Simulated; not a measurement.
Theory: DFT PBE, scalar-relativistic, plane waves, PAW. Settings: cutoff 420 eV, Γ-centred meshes spaced at most about 0.3 Å⁻¹, and about 0.25 Å⁻¹ or finer for metals (2π included), Gaussian smearing. Spin is collinear in cells that carry moments; the others ran without spin or lost their moments.

Each guess is relaxed in cell and atoms at zero pressure, on a coarse mesh first where it starts far from rest and then on a converged one. The steps can't lower the symmetry of the start, but it can rise. Energies are static (0 K, no zero-point motion).

Two unrelaxed guesses for HfNbTe₄:

A.

```
CELL_PARAMETERS angstrom
4.83006 0.00000 0.00000
-2.41503 4.18296 0.00000
0.00000 0.00000 9.02324
ATOMIC_POSITIONS crystal
Hf 0.00000 0.00000 0.00000
Nb 0.00000 0.00000 0.50000
Te 0.33333 0.66667 0.47529
Te 0.66667 0.33333 0.52471
Te 0.00000 0.00000 0.27381
Te 0.00000 0.00000 0.72619
```

B.

```
CELL_PARAMETERS angstrom
5.15176 0.00000 0.00000
0.00000 5.15176 0.00000
0.00000 0.00000 7.31990
ATOMIC_POSITIONS crystal
Hf 0.00000 0.00000 0.50000
Nb 0.50000 0.50000 0.00000
Te 0.00000 0.50000 0.25794
Te 0.50000 0.00000 0.25794
Te 0.00000 0.50000 0.74206
Te 0.50000 0.00000 0.74206
```

Question: Which guess leads to the lower structure, and by how much?

Answer: B ends lower, by 0.62 eV/atom. A: P-3m1 at 30.4 Å³/atom → P-3m1 at 38.9 Å³/atom; B: P4/mmm at 32.4 Å³/atom → P4/mmm at 28.6 Å³/atom. Counting Te atoms around Hf and Nb (those within 1.25 times the shortest such distance or 1.15 times the sum of covalent radii), the end of A has Hf 2, Nb 8 and the end of B has Hf 8, Nb 8. End of A. Conventional cell: a = 4.965 Å, c = 10.945 Å. Around Hf lie 2 Te at 2.64 Å; around Nb lie 8 Te at 2.83–2.93 Å; Te on its first site has 3 Nb at 2.93 Å, 3 Te at 3.10 Å and 3 Te at 3.63 Å; 1 more site not described. End of B. Conventional cell: a = 4.958 Å, c = 6.990 Å. Hf is surrounded by 8 Te at 3.05 Å; Nb is surrounded by 8 Te at 3.01 Å; around Te lie 2 Nb at 3.01 Å, 2 Hf at 3.05 Å and 6 Te at 3.42–3.57 Å.

Ends held by symmetry can be saddle points. Neither end is the lowest form computed: that has Hf and Nb ordered on cadmium iodide sites, space group P-3m1 (No. 164) and lies 0.36 eV/atom below the better end. Spin–orbit coupling, which can matter for Hf and Te, is left out. The magnetic state reached may not be the lowest. Some candidate types were left out of the draw beforehand, so a known form may be missing.
